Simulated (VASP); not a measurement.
# 2H-MoTe2 under arsenene, AA: relaxation and electronic structure

How does 2H-MoTe2 under arsenene, AA behave as a surface?

Program: VASP 6.6.1. Level of theory: PBE with D3(BJ), no spin polarisation; plane waves and PAW (Te, Mo, As). Results are calculated unless marked as measured.

### Step 1. The structure

The cell holds 5 atoms: 2 Te, 1 Mo and 2 As. Cell: a = 3.580 Å, b = 3.580 Å, c = 26.324 Å, α = 90.0°, β = 90.0°, γ = 120.0°. Vacuum lies along c.

### Step 2. Surface relaxation

The sheet's cell relaxes in its plane with the atoms, while the vacuum is kept.

File INCAR:

```
SYSTEM = Te2MoAs2
PREC = Normal
ENCUT = 400
EDIFF = 1E-05
NELM = 120
ISMEAR = -1
SIGMA = 0.05
LREAL = .FALSE.
ALGO = Fast
GGA = PE
IVDW = 12
NBANDS = 20
LORBIT = 11
LWAVE = .FALSE.
LCHARG = .FALSE.
KPAR = 2
IBRION = 2
NSW = 40
ISIF = 3
EDIFFG = -0.02
POTIM = 0.4
IDIPOL = 3
LDIPOL = .TRUE.
DIPOL = 0.5 0.5 0.501
LATTICE_CONSTRAINTS = .TRUE. .TRUE. .FALSE.
```

File POSCAR:

```
Te2MoAs2
1.0
    3.5800000000      0.0000000000      0.0000000000
   -1.7900000000      3.1003709455      0.0000000000
    0.0000000000      0.0000000000     26.3241026306
Te Mo As
2 1 2
Direct
    0.3333333333      0.6666666667      0.3418919963
    0.3333333333      0.6666666667      0.4852626055
    0.0000000000      0.0000000000      0.4135773009
    0.6666666667      0.3333333333      0.6049248042
    0.3333333333      0.6666666667      0.6581080037
```

File KPOINTS:

```
Automatic mesh
0
Gamma
12 12 1
0 0 0
```

PAW data sets: Te, Mo and As (PBE family, release 64).

Run with:

```
mpirun -np 2 vasp_std
```

What it wrote:

```text
[banner, memory and clock lines left out]
running    2 mpi-ranks, on    1 nodes
 distrk:  each k-point on    1 cores,    2 groups
 distr:  one band on    1 cores,    1 groups

 POSCAR found type information on POSCAR TeMoAs
 POSCAR found :  3 types and       5 ions
 LDA part: xc-table for (Slater+PW92), standard interpolation
 POSCAR, INCAR and KPOINTS ok, starting setup
 FFT: planning ... GRIDC
 FFT: planning ... GRID_SOFT
 FFT: planning ... GRID
 WAVECAR not read
 entering main loop
       N       E                     dE             d eps       ncg     rms          rms(c)
DAV:   1     0.153739589011E+03    0.15374E+03   -0.82399E+03   760   0.848E+02
DAV:   2    -0.114754037399E+02   -0.16521E+03   -0.16079E+03  1120   0.166E+02
DAV:   3    -0.274470452165E+02   -0.15972E+02   -0.15738E+02   904   0.591E+01
DAV:   4    -0.280668186844E+02   -0.61977E+00   -0.61616E+00  1288   0.129E+01
DAV:   5    -0.280725945559E+02   -0.57759E-02   -0.57732E-02  1100   0.129E+00    0.139E+01
RMM:   6    -0.276152425135E+02    0.45735E+00   -0.26940E+00   760   0.725E+00    0.603E+00
RMM:   7    -0.275420736350E+02    0.73169E-01   -0.15117E+00   760   0.518E+00    0.513E+00
RMM:   8    -0.272180418550E+02    0.32403E+00   -0.72640E-01   762   0.435E+00    0.785E-01
RMM:   9    -0.272220780673E+02   -0.40362E-02   -0.99872E-02   793   0.155E+00    0.393E-01
RMM:  10    -0.272209416769E+02    0.11364E-02   -0.17732E-02   823   0.528E-01    0.245E-01
RMM:  11    -0.272210864275E+02   -0.14475E-03   -0.39640E-03   761   0.317E-01    0.168E-01
RMM:  12    -0.272207026555E+02    0.38377E-03   -0.11364E-03   797   0.182E-01    0.368E-02
RMM:  13    -0.272207338694E+02   -0.31214E-04   -0.48740E-04   817   0.893E-02    0.340E-02
RMM:  14    -0.272207915420E+02   -0.57673E-04   -0.13890E-04   745   0.467E-02    0.142E-02
RMM:  15    -0.272208177084E+02   -0.26166E-04   -0.34893E-05   571   0.241E-02    0.735E-03
RMM:  16    -0.272208620466E+02   -0.44338E-04   -0.11325E-05   501   0.154E-02    0.495E-03
RMM:  17    -0.272209267390E+02   -0.64692E-04   -0.15534E-05   507   0.136E-02    0.356E-03
RMM:  18    -0.272209439473E+02   -0.17208E-04   -0.34109E-06   439   0.771E-03    0.149E-03
RMM:  19    -0.272209562075E+02   -0.12260E-04   -0.33765E-06   426   0.666E-03    0.148E-03
RMM:  20    -0.272209620636E+02   -0.58561E-05   -0.68642E-07   307   0.460E-03
   1 F= -.29106291E+02 E0= -.29106284E+02  d E =-.291063E+02
 curvature:   0.00 expect dE= 0.000E+00 dE for cont linesearch  0.000E+00
 trial: gam= 0.00000 g(F)=  0.114E+00 g(S)=  0.149E+00 ort = 0.000E+00 (trialstep = 0.100E+01)
 search vector abs. value=  0.263E+00
 bond charge predicted
       N       E                     dE             d eps       ncg     rms          rms(c)
DAV:   1    -0.273601949287E+02   -0.13924E+00   -0.78943E+00   764   0.142E+01    0.394E+00
RMM:   2    -0.272873837957E+02    0.72811E-01   -0.24658E-01   760   0.262E+00    0.157E+00
RMM:   3    -0.272551816359E+02    0.32202E-01   -0.65770E-02   761   0.132E+00    0.675E-01
RMM:   4    -0.272487725571E+02    0.64091E-02   -0.31629E-02   766   0.869E-01    0.263E-01
RMM:   5    -0.272487380525E+02    0.34505E-04   -0.49889E-03   781   0.441E-01    0.258E-01
RMM:   6    -0.272488773659E+02   -0.13931E-03   -0.13191E-03   880   0.173E-01    0.341E-01
RMM:   7    -0.272487395319E+02    0.13783E-03   -0.65126E-04   762   0.120E-01    0.283E-01
RMM:   8    -0.272487100647E+02    0.29467E-04   -0.14288E-04   779   0.623E-02    0.236E-01
RMM:   9    -0.272487122967E+02   -0.22320E-05   -0.27044E-05   553   0.291E-02
   2 F= -.29236429E+02 E0= -.29236426E+02  d E =-.130138E+00
[... from here on, the cycles between the ionic steps are left out ...]
   3 F= -.29236717E+02 E0= -.29236715E+02  d E =-.130427E+00
   4 F= -.29253521E+02 E0= -.29253519E+02  d E =-.168042E-01
   5 F= -.29255026E+02 E0= -.29255024E+02  d E =-.183092E-01
   6 F= -.29258967E+02 E0= -.29258965E+02  d E =-.394059E-02
   7 F= -.29259622E+02 E0= -.29259619E+02  d E =-.459504E-02
   8 F= -.29259631E+02 E0= -.29259628E+02  d E =-.460432E-02
   9 F= -.29259481E+02 E0= -.29259479E+02  d E =-.445496E-02
  10 F= -.29259634E+02 E0= -.29259632E+02  d E =-.460789E-02
  11 F= -.29259784E+02 E0= -.29259781E+02  d E =-.149691E-03
  12 F= -.29260023E+02 E0= -.29260021E+02  d E =-.388939E-03
  13 F= -.29260110E+02 E0= -.29260107E+02  d E =-.864959E-04
  14 F= -.29260361E+02 E0= -.29260359E+02  d E =-.338104E-03
  15 F= -.29260798E+02 E0= -.29260795E+02  d E =-.775026E-03
  16 F= -.29261412E+02 E0= -.29261409E+02  d E =-.138890E-02
  17 F= -.29261558E+02 E0= -.29261554E+02  d E =-.153456E-02
  18 F= -.29261676E+02 E0= -.29261673E+02  d E =-.165316E-02
  19 F= -.29261751E+02 E0= -.29261747E+02  d E =-.741074E-04
  20 F= -.29261969E+02 E0= -.29261965E+02  d E =-.292181E-03
  21 F= -.29262371E+02 E0= -.29262367E+02  d E =-.694540E-03
  22 F= -.29263037E+02 E0= -.29263033E+02  d E =-.136070E-02
  23 F= -.29263778E+02 E0= -.29263772E+02  d E =-.210152E-02
  24 F= -.29263839E+02 E0= -.29263832E+02  d E =-.216241E-02
  25 F= -.29264452E+02 E0= -.29264444E+02  d E =-.612618E-03
  26 F= -.29264780E+02 E0= -.29264771E+02  d E =-.940713E-03
  27 F= -.29264974E+02 E0= -.29264965E+02  d E =-.194340E-03
  28 F= -.29265054E+02 E0= -.29265045E+02  d E =-.274199E-03
 curvature:  -1.13 expect dE=-0.988E-04 dE for cont linesearch -0.979E-08
 trial: gam= 0.12287 g(F)=  0.855E-04 g(S)=  0.158E-05 ort =-0.248E-05 (trialstep = 0.762E+00)
 search vector abs. value=  0.972E-04
 bond charge predicted
       N       E                     dE             d eps       ncg     rms          rms(c)
DAV:   1    -0.272859295300E+02    0.23897E-03   -0.10717E-03   892   0.161E-01    0.341E-02
RMM:   2    -0.272859335697E+02   -0.40397E-05   -0.55326E-05   629   0.379E-02
  29 F= -.29265104E+02 E0= -.29265096E+02  d E =-.506199E-04
 trial-energy change:   -0.000051  1 .order   -0.000047   -0.000066   -0.000027
 step:   1.2905(harm=  1.2905)  dis= 0.00171  next Energy=   -29.265110 (dE=-0.560E-04)
 reached required accuracy - stopping structural energy minimisation
```

Elapsed: 6 min, on 2 MPI ranks of AMD EPYC 7R43, shared host; peak memory 0.49 GiB; 12 min of CPU time.

The logs omit lines about the potential files and the build; timing stands in the text.

OUTCAR, selected parts (step 2):

```text
ion  position               nearest neighbor table
   1  0.333  0.667  0.342-   3 2.80   3 2.80   3 2.80
   2  0.333  0.667  0.485-   3 2.80   3 2.80   3 2.80
   3  0.000  0.000  0.414-   2 2.80   1 2.80   2 2.80   1 2.80   2 2.80   1 2.80
   4  0.667  0.333  0.605-   5 2.50   5 2.50   5 2.50
   5  0.333  0.667  0.658-   4 2.50   4 2.50   4 2.50

  LATTYP: Found a hexagonal cell.
 ALAT       =     3.5800000000
 C/A-ratio  =     7.3531012935

 Subroutine GETGRP returns: Found  6 space group operations
 (whereof  6 operations were pure point group operations)

The static configuration has the point symmetry C_3v.

 Found     19 irreducible k-points:

   k-points           NKPTS =     19   k-points in BZ     NKDIM =     19   number of bands    NBANDS=     20

   dimension x,y,z NGX =    18 NGY =   18 NGZ =  140
   dimension x,y,z NGXF=    36 NGYF=   36 NGZF=  280

   ENCUT  =  400.0 eV  29.40 Ry    5.42 a.u.   5.84  5.84 42.93*2*pi/ulx,y,z

   NELECT =      28.0000    total number of electrons

 k-points in reciprocal lattice and weights: Automatic mesh
   0.00000000  0.00000000  0.00000000       0.007
   0.08333333  0.00000000  0.00000000       0.042
   0.16666667  0.00000000  0.00000000       0.042
   0.25000000  0.00000000  0.00000000       0.042
   0.33333333  0.00000000  0.00000000       0.042
   0.41666667  0.00000000  0.00000000       0.042
   0.50000000  0.00000000  0.00000000       0.021
   0.08333333  0.08333333  0.00000000       0.042
   0.16666667  0.08333333  0.00000000       0.083
[...]
0.33333333  0.25000000  0.00000000       0.083
   0.33333333  0.33333333  0.00000000       0.014

 Edisp (eV)   -1.97889

 dipolmoment           0.000000      0.000000      0.001336 electrons x Angstroem

 average (electrostatic) potential at core
       1 -94.4897       2 -94.5230       3 -43.5594       4 -55.0273       5 -54.9952

 E-fermi :   0.2632

 k-point     1 :       0.0000    0.0000    0.0000
  band No.  band energies     occupation
    ...
     10      -1.2444      2.00000
     11      -1.1970      2.00000
     12      -0.5840      2.00000
     13      -0.5840      2.00000
     14      -0.2546      1.99994
     15       1.8519      0.00000
     16       2.7300      0.00000
     17       2.7300      0.00000
     18       2.9076      0.00000
     19       2.9076      0.00000
    ...

 k-point     2 :       0.0833    0.0000    0.0000
  band No.  band energies     occupation
    ...
     10      -1.4377      2.00000
     11      -1.3723      2.00000
     12      -1.0177      2.00000
     13      -0.8084      2.00000
     14      -0.1703      1.99966
     15       2.1332      0.00000
     16       2.4037      0.00000
     17       2.5983      0.00000
     18       2.7650      0.00000
     19       2.8585      0.00000
    ...

 k-point     3 :       0.1667    0.0000    0.0000
  band No.  band energies     occupation
    ...
     10      -1.6827      2.00000
     11      -1.6054      2.00000
     12      -1.2974      2.00000
     13      -1.0185      2.00000
     14      -0.3805      1.99999
     15       1.4923      0.00000
     16       1.7560      0.00000
     17       2.0891      0.00000
     18       2.3251      0.00000
     19       2.9770      0.00000
    ...

 Edisp (eV)   -1.97917

  Total      -0.03955    -0.03955    -0.07698     0.00000     0.00000     0.00000
  in kB      -0.22250    -0.22250    -0.43302     0.00000     0.00000     0.00000
  external pressure =       -0.29 kB  Pullay stress =        0.00 kB

  energy-cutoff  :      400.00
  volume of cell :      284.82
      direct lattice vectors                 reciprocal lattice vectors
     3.534598970  0.000000000  0.000000000     0.282917527  0.163342510  0.000000000
    -1.767299485  3.061052500  0.000000000     0.000000000  0.326685021  0.000000000
     0.000000000  0.000000000 26.324102631     0.000000000  0.000000000  0.037988000

 POSITION                                       TOTAL-FORCE (eV/Angst)
 -----------------------------------------------------------------------------------
     -0.00000      2.04070      9.15098         0.000000     -0.000000      0.008452
     -0.00000      2.04070     12.75284        -0.000000      0.000000     -0.007312
      0.00000      0.00000     10.95292        -0.000000      0.000000      0.003468
      1.76730      1.02035     15.81861         0.000000     -0.000000     -0.011934
     -0.00000      2.04070     17.23400         0.000000      0.000000      0.007326
 -----------------------------------------------------------------------------------
    total drift:                                0.000002     -0.000000      0.001924

  FREE ENERGIE OF THE ION-ELECTRON SYSTEM (eV)
  ---------------------------------------------------
  free  energy   TOTEN  =       -29.2651044142 eV

  energy  without entropy=      -29.2650866613  energy(sigma->0) =      -29.26509554

 reached required accuracy - stopping structural energy minimisation

 vacuum level on the upper side and lower side of the slab         4.400         4.381

 total charge
# of ion       s       p       d       tot
------------------------------------------
    1        1.384   1.976   0.060   3.420
    2        1.388   1.973   0.063   3.424
    3        0.359   0.435   4.371   5.165
    4        1.299   1.381   0.048   2.727
    5        1.295   1.385   0.045   2.725
--------------------------------------------------
tot          5.725   7.150   4.587  17.462

[... 3 further parts left out ...]
```

This run has no spin polarisation, so a moment on Mo, if there is one, isn't seen. The gap is read on the k-mesh alone, so it is an upper bound where the band edges lie off the mesh. LASPH is off, so gradient terms of the non-spherical density inside the spheres are left out; for open d or f shells this can shift gaps and moments. The data set Mo keeps the semicore shell frozen, which is cheaper and a little less accurate. The run keeps the 6 symmetry operations of its start, so it cannot find a distortion of lower symmetry.

Relaxation path (22 of 29):

```tsv
step	energy less that of the first step (eV)	largest force (eV/Å)	pressure (GPa)	volume (Å³)
1	0.0000	1.2378	-2.03	292.18
2	-0.1301	0.3586	0.23	278.34
4	-0.1472	0.2008	-0.07	280.94
5	-0.1487	0.2475	-0.12	281.70
6	-0.1527	0.1163	-0.07	283.08
8	-0.1533	0.0340	-0.07	283.96
9	-0.1532	0.0748	-0.08	283.52
10	-0.1533	0.0386	-0.06	283.90
12	-0.1537	0.0677	-0.12	284.26
13	-0.1538	0.0634	-0.13	284.22
14	-0.1541	0.0568	-0.12	284.09
16	-0.1551	0.0668	-0.01	283.37
17	-0.1553	0.0910	0.14	282.40
18	-0.1554	0.0820	0.09	282.80
20	-0.1557	0.0691	0.08	282.80
21	-0.1561	0.0618	0.08	282.81
22	-0.1567	0.0593	0.08	282.83
24	-0.1575	0.0505	0.08	282.87
25	-0.1582	0.0461	0.03	283.45
26	-0.1585	0.0751	-0.07	284.56
28	-0.1588	0.0277	-0.02	284.83
29	-0.1588	0.0119	-0.03	284.82
```

```tsv
cell as run	before	after	change
a (Å)	3.580	3.535	-1.3 %
b (Å)	3.580	3.535	-1.3 %
```

The atoms that moved most (Å, along periodic axes as changes of fractional coordinates times the final cell, across vacuum about the mean position):

```tsv
atom	dx	dy	dz	length
Te1	0.000	0.000	0.151	0.151
As4	0.000	0.000	-0.105	0.105
As5	0.000	0.000	-0.090	0.090
Mo3	0.000	0.000	0.066	0.066
Te2	0.000	0.000	-0.021	0.021
```

The relaxed structure:

```
Te Mo As
1.0
     3.53460    0.00000    0.00000
    -1.76730    3.06105    0.00000
     0.00000    0.00000   26.32410
Te Mo As
2 1 2
Direct
  0.33333 0.66667 0.34763
  0.33333 0.66667 0.48446
  0.00000 0.00000 0.41608
  0.66667 0.33333 0.60092
  0.33333 0.66667 0.65469
```

This step gave:

```
electronic cycles                               : 147
electrons                                       : 28
free energy (TOTEN)                             : -29.27 eV
Fermi energy                                    : 0.2632 eV
labelled metallic, from the levels on this mesh : no
dipole moment                                   : 0, 0, 0.001336 e·Å
gap on the k-mesh                               : 0.8682 eV
least direct gap on the k-mesh                  : 1.046 eV
```

The run ended after 29 ionic steps, 0.159 eV below its first step, once forces and stress met EDIFFG = -0.02.

Only the dipole across the slab is computed (IDIPOL = 3); zeros along the plane are no results.

[end of part 1 of 4]

[Lines on the potential files, build, host, timing and source positions are cut from VASP's logs without a mark.]

[Logs are printed without paths, hosts, clocks, repeated set-up lines and the standing remarks that a program may print on its own settings, such as how far it seeks lower states.]

[Hosts, paths, dates, database ids (printed as entryN), source tags and the programs' standing remarks are cut or masked in the printed files.]

[In band tables of VASP the shares of atoms and orbitals are scaled to a sum of 1 inside the atoms' spheres.]

[Runs that stopped without an error message from VASP are left out.]
